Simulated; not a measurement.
All numbers below come from DFT PBE, scalar-relativistic, plane waves, PAW. Settings: cutoff 420 eV, Γ-centred meshes spaced at most about 0.3 Å⁻¹ (2π included), Gaussian smearing. No spin polarisation in the final relaxations.

All energies are static (0 K, no zero-point motion). All come from trial cells, and lower structures may exist.

Question: Which of these relaxed structures of Hf2SnO6 is the lowest in energy?
A. Space group I4/mmm (No. 139), tetragonal, a = 3.617 Å, c = 15.342 Å. Around Hf lie 8 O at 2.21 Å; Sn is surrounded by 8 O at 2.22 Å; O on a site of symmetry -4m2 has 4 Hf at 2.21 Å and 6 O at 2.55–2.56 Å; around O on a site of symmetry 2mm lie 2 Hf at 2.21 Å, 2 Sn at 2.22 Å and 6 O at 2.55–2.58 Å.
B. Space group P-3m1 (No. 164), trigonal, a = 3.579 Å, c = 9.049 Å. Around Hf lie 8 O at 2.20–2.26 Å; Sn has 8 O at 2.21–2.28 Å; O on its first site has 4 Hf at 2.20–2.22 Å and 6 O at 2.53–2.56 Å; O on its second site has 3 Sn at 2.21 Å, 1 Hf at 2.26 Å and 6 O at 2.56–2.58 Å; 1 more site not described.

Answer: B. It has Hf and Sn ordered on fluorite sites, space group P-3m1 (No. 164); the next, A, with Hf and Sn ordered on fluorite sites, space group I4/mmm (No. 139), lies 11 meV/atom higher. Counting O atoms around Hf and Sn (those within 1.25 times the shortest such distance or 1.15 times the sum of covalent radii), the lowest and the next both have Hf 8, Sn 8.

Spin–orbit coupling, which can matter for Hf, is left out. Cells relaxed within their symmetry can be saddle points. Some candidate types were left out of the draw beforehand, so a known form may be missing.

Timing: of two of the runs behind this (PBE cell relaxation; inputs of 9 atoms), the shorter took 67 s of wall time and the longer 1.9 min, on one thread of Arm Neoverse V2. Launch command: `dft run input.yaml --threads 1 --pin off --max-ram 2560MiB --backend cpu --events-out ev --progress --plain --runs-dir out`. The hosts were shared with other jobs. The program was a development build.
